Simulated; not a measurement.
A relaxation computed with an electronic-structure code, from input to last step.

```yaml
crystal:
  lattice:
    - [4.7067534144, 0.0, 0.0]
    - [-2.3533767072, 4.0761680262, 0.0]
    - [0.0, 0.0, 8.2228144347]
  atoms:
    - { symbol: Cs, position: [0.3333333333, 0.6666666667, 0.25] }
    - { symbol: Cs, position: [0.6666666667, 0.3333333333, 0.75] }
    - { symbol: C, position: [0.0, 0.0, 0.25], spin: 0.36 }
    - { symbol: C, position: [0.0, 0.0, 0.75], spin: 0.36 }
    - { symbol: C, position: [0.3333333333, 0.6666666667, 0.5833], spin: 0.42 }
    - { symbol: C, position: [0.6666666667, 0.3333333333, 0.0833], spin: 0.42 }
    - { symbol: C, position: [0.3333333333, 0.6666666667, 0.9167], spin: 0.42 }
    - { symbol: C, position: [0.6666666667, 0.3333333333, 0.4167], spin: 0.42 }
basis:
  ecutwfc: 420
kpoints:
  mp_grid: { grid: [6, 6, 2] }
hamiltonian:
  xc: pbe
scf:
  occupations: { method: gaussian, width: 0.1 }
  lower_state_search: "off"
output:
  forces: true
  stress: true
  eigenvalues: true
  populations: true
magnetization:
  spin_polarized: true
relax:
  adjacent_minimum: "off"
  f_tol: 0.04
  max_steps: 70
  cell: { stress_tol: 0.4 }
```

```bash
dft run input.yaml --threads 1 --pin off --max-ram 2560MiB --backend cpu --events-out ev --progress --plain --runs-dir out
```

These are results of an electronic-structure code, DFT PBE, scalar-relativistic, plane waves, PAW, not measurements.

Of 15 frames 10 are shown, positions in Å and forces in eV/Å; the SCF threshold varies from step to step. Steps run on the plane waves of an earlier cell, with a Pulay correction in the pressure. The basis is chosen afresh for the last frame, the zero of the energies, and at times for earlier ones too; energy and pressure step there, also at an unchanged geometry. Here that happened at step 12 (-24 meV/atom, 0.9 GPa); the frames before carry an error of that size.

```xyz
8
Lattice="4.7068 0.0000 0.0000 -2.3534 4.0762 0.0000 0.0000 0.0000 8.2228" Properties=species:S:1:pos:R:3:forces:R:3 pbc="T T T" step=1 free_energy_over_end_meV_per_atom=1809.35 pressure_GPa=-3.40
Cs    0.0000    2.7174    2.0557    0.0000    0.0000    0.0000
Cs    2.3534    1.3587    6.1671    0.0000    0.0000    0.0000
C     0.0000    0.0000    2.0557    0.0000    0.0000    0.0000
C     0.0000    0.0000    6.1671    0.0000    0.0000    0.0000
C     0.0000    2.7174    4.7964    0.0000    0.0000    1.1929
C     2.3534    1.3587    0.6850    0.0000    0.0000    1.1929
C     0.0000    2.7174    7.5379    0.0000    0.0000   -1.1929
C     2.3534    1.3587    3.4264    0.0000    0.0000   -1.1929
8
Lattice="4.6732 0.0000 0.0000 -2.3366 4.0471 0.0000 0.0000 0.0000 7.9271" Properties=species:S:1:pos:R:3:forces:R:3 pbc="T T T" step=3 free_energy_over_end_meV_per_atom=1122.18 pressure_GPa=-0.92
Cs    0.0000    2.6981    1.9818    0.0000    0.0000    0.0000
Cs    2.3366    1.3490    5.9453    0.0000    0.0000    0.0000
C     0.0000    0.0000    1.9818    0.0000    0.0000    0.0000
C     0.0000    0.0000    5.9453    0.0000    0.0000    0.0000
C     0.0000    2.6981    5.0019    0.0000    0.0000    5.8160
C     2.3366    1.3490    1.0384    0.0000    0.0000    5.8160
C     0.0000    2.6981    6.8887    0.0000    0.0000   -5.8160
C     2.3366    1.3490    2.9252    0.0000    0.0000   -5.8160
8
Lattice="4.7093 0.0000 0.0000 -2.3547 4.0784 0.0000 0.0000 0.0000 7.7224" Properties=species:S:1:pos:R:3:forces:R:3 pbc="T T T" step=4 free_energy_over_end_meV_per_atom=423.04 pressure_GPa=2.64
Cs    0.0000    2.7189    1.9306    0.0000    0.0000    0.0000
Cs    2.3547    1.3595    5.7918    0.0000    0.0000    0.0000
C     0.0000    0.0000    1.9306    0.0000    0.0000    0.0000
C     0.0000    0.0000    5.7918    0.0000    0.0000    0.0000
C     0.0000    2.7189    5.0541    0.0000    0.0000    6.4394
C     2.3547    1.3595    1.1929    0.0000    0.0000    6.4394
C     0.0000    2.7189    6.5296    0.0000    0.0000   -6.4394
C     2.3547    1.3595    2.6683    0.0000    0.0000   -6.4394
8
Lattice="4.8214 0.0000 0.0000 -2.4107 4.1755 0.0000 0.0000 0.0000 7.7167" Properties=species:S:1:pos:R:3:forces:R:3 pbc="T T T" step=6 free_energy_over_end_meV_per_atom=246.52 pressure_GPa=3.20
Cs    0.0000    2.7837    1.9292    0.0000    0.0000    0.0000
Cs    2.4107    1.3918    5.7875    0.0000    0.0000    0.0000
C     0.0000    0.0000    1.9292    0.0000    0.0000    0.0000
C     0.0000    0.0000    5.7875    0.0000    0.0000    0.0000
C     0.0000    2.7837    5.0906    0.0000    0.0000    5.0429
C     2.4107    1.3918    1.2322    0.0000    0.0000    5.0429
C     0.0000    2.7837    6.4844    0.0000    0.0000   -5.0429
C     2.4107    1.3918    2.6261    0.0000    0.0000   -5.0429
8
Lattice="4.9361 0.0000 0.0000 -2.4681 4.2748 0.0000 0.0000 0.0000 7.7334" Properties=species:S:1:pos:R:3:forces:R:3 pbc="T T T" step=7 free_energy_over_end_meV_per_atom=129.62 pressure_GPa=8.50
Cs    0.0000    2.8499    1.9333    0.0000    0.0000    0.0000
Cs    2.4681    1.4249    5.8000    0.0000    0.0000    0.0000
C     0.0000    0.0000    1.9333    0.0000    0.0000    0.0000
C     0.0000    0.0000    5.8000    0.0000    0.0000    0.0000
C     0.0000    2.8499    5.1816    0.0000    0.0000   -3.1518
C     2.4681    1.4249    1.3149    0.0000    0.0000   -3.1518
C     0.0000    2.8499    6.4185    0.0000    0.0000    3.1518
C     2.4681    1.4249    2.5518    0.0000    0.0000    3.1518
8
Lattice="5.3378 0.0000 0.0000 -2.6689 4.6227 0.0000 0.0000 0.0000 8.2486" Properties=species:S:1:pos:R:3:forces:R:3 pbc="T T T" step=9 free_energy_over_end_meV_per_atom=31.90 pressure_GPa=0.67
Cs    0.0000    3.0818    2.0622    0.0000    0.0000    0.0000
Cs    2.6689    1.5409    6.1865    0.0000    0.0000    0.0000
C     0.0000    0.0000    2.0622    0.0000    0.0000    0.0000
C     0.0000    0.0000    6.1865    0.0000    0.0000    0.0000
C     0.0000    3.0818    5.5524    0.0000    0.0000   -0.7705
C     2.6689    1.5409    1.4281    0.0000    0.0000   -0.7705
C     0.0000    3.0818    6.8206    0.0000    0.0000    0.7705
C     2.6689    1.5409    2.6963    0.0000    0.0000    0.7705
8
Lattice="5.3703 0.0000 0.0000 -2.6851 4.6508 0.0000 0.0000 0.0000 8.1496" Properties=species:S:1:pos:R:3:forces:R:3 pbc="T T T" step=10 free_energy_over_end_meV_per_atom=30.03 pressure_GPa=-0.05
Cs    0.0000    3.1005    2.0374    0.0000    0.0000    0.0000
Cs    2.6851    1.5503    6.1122    0.0000    0.0000    0.0000
C     0.0000    0.0000    2.0374    0.0000    0.0000    0.0000
C     0.0000    0.0000    6.1122    0.0000    0.0000    0.0000
C     0.0000    3.1005    5.4717    0.0000    0.0000    0.1141
C     2.6851    1.5503    1.3969    0.0000    0.0000    0.1141
C     0.0000    3.1005    6.7527    0.0000    0.0000   -0.1141
C     2.6851    1.5503    2.6779    0.0000    0.0000   -0.1141
8
Lattice="5.3764 0.0000 0.0000 -2.6882 4.6561 0.0000 0.0000 0.0000 8.1304" Properties=species:S:1:pos:R:3:forces:R:3 pbc="T T T" step=12 free_energy_over_end_meV_per_atom=5.97 pressure_GPa=0.92
Cs    0.0000    3.1040    2.0326    0.0000    0.0000    0.0000
Cs    2.6882    1.5520    6.0978    0.0000    0.0000    0.0000
C     0.0000    0.0000    2.0326    0.0000    0.0000    0.0000
C     0.0000    0.0000    6.0978    0.0000    0.0000    0.0000
C     0.0000    3.1040    5.4583    0.0000    0.0000    0.0413
C     2.6882    1.5520    1.3931    0.0000    0.0000    0.0413
C     0.0000    3.1040    6.7373    0.0000    0.0000   -0.0413
C     2.6882    1.5520    2.6721    0.0000    0.0000   -0.0413
8
Lattice="5.4716 0.0000 0.0000 -2.7358 4.7385 0.0000 0.0000 0.0000 8.1715" Properties=species:S:1:pos:R:3:forces:R:3 pbc="T T T" step=13 free_energy_over_end_meV_per_atom=2.03 pressure_GPa=0.36
Cs    0.0000    3.1590    2.0429    0.0000    0.0000    0.0000
Cs    2.7358    1.5795    6.1286    0.0000    0.0000    0.0000
C     0.0000    0.0000    2.0429    0.0000    0.0000    0.0000
C     0.0000    0.0000    6.1286    0.0000    0.0000    0.0000
C     0.0000    3.1590    5.4894    0.0000    0.0000    0.0149
C     2.7358    1.5795    1.4037    0.0000    0.0000    0.0149
C     0.0000    3.1590    6.7679    0.0000    0.0000   -0.0149
C     2.7358    1.5795    2.6821    0.0000    0.0000   -0.0149
8
Lattice="5.5286 0.0000 0.0000 -2.7643 4.7879 0.0000 0.0000 0.0000 8.1933" Properties=species:S:1:pos:R:3:forces:R:3 pbc="T T T" step=15 free_energy_over_end_meV_per_atom=0.00 pressure_GPa=0.08
Cs    0.0000    3.1919    2.0483    0.0000    0.0000    0.0000
Cs    2.7643    1.5960    6.1450    0.0000    0.0000    0.0000
C     0.0000    0.0000    2.0483    0.0000    0.0000    0.0000
C     0.0000    0.0000    6.1450    0.0000    0.0000    0.0000
C     0.0000    3.1919    5.5059    0.0000    0.0000    0.0110
C     2.7643    1.5960    1.4093    0.0000    0.0000    0.0110
C     0.0000    3.1919    6.7841    0.0000    0.0000   -0.0110
C     2.7643    1.5960    2.6874    0.0000    0.0000   -0.0110
```

The start puts this composition into another compound's structure type, which needn't suit it. The cell swells from 19.7 to 27.1 Å³ an atom, so the end can be far from any stable crystal. At the end the space group is P6_3/mmc (tolerance 0.05 Å).

Time: 2.2 min on 1 thread of Intel(R) Xeon(R) 6975P-C (Granite Rapids), on a shared host, peak memory 0.61 GiB.

The state reached may not be the lowest one. The k mesh is coarse. Spin-orbit coupling is left out, which matters for the bands of heavy elements.